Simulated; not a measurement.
# Structures of Be3Cl: which is lowest?

Plane-wave DFT with scalar-relativistic PAW potentials, cutoff 420 eV, Γ-centred meshes chosen by cell and gap, Gaussian smearing with energies taken to zero width. Every cell was relaxed (cell and atoms) in a run of its own, within the symmetry of its start. Functional: PBE.

Relaxed structures (starts from databases or built by putting these elements on another compound's sites):
A. R-3c, 8 atoms in the computed cell, a = 5.384 Å, c = 12.003 Å; sites (symmetry × multiplicity) Be .2 × 18, Cl -3. × 6; start: built
B. P6_3/mcm, 8 atoms in the computed cell, a = 3.782 Å, c = 8.906 Å; sites (symmetry × multiplicity) Be m2m × 6, Cl -3.m × 2; start: built

Q: Rank them by energy. Could pressure change the order?

A:
```csv
structure,group,E − E(lowest) (meV/atom),V (Å³/atom),gap on mesh (eV)
B,P6_3/mcm,0.0,13.79,0.00
A,R-3c,531,12.55,0.00
```

B is lowest, 531 meV/atom under A. A is denser by 1.24 Å³/atom, so pressure favours it: ΔE/ΔV, with ΔE in eV and 1 eV/Å³ = 160.2 GPa, gives about 69 GPa for equal enthalpy if both cells were rigid; at such pressures compression changes ΔV much, so this is a scale only. Other structures may lie lower than all of these, and vibrations aren't counted.

Spin polarisation was left out, and a magnetic state may lie lower.

Time and hardware: of two timed runs behind this (PBE cell relaxation; inputs of 8 atoms), the shorter took 22 s of wall time and the longer 51 s, on one thread of Intel Xeon 6975P-C (Granite Rapids). Launch command: `dft run input.yaml --threads 1 --pin off --max-ram 2560MiB --backend cpu --events-out ev --progress --plain --runs-dir out`. The hosts were shared, and the program was a development build.
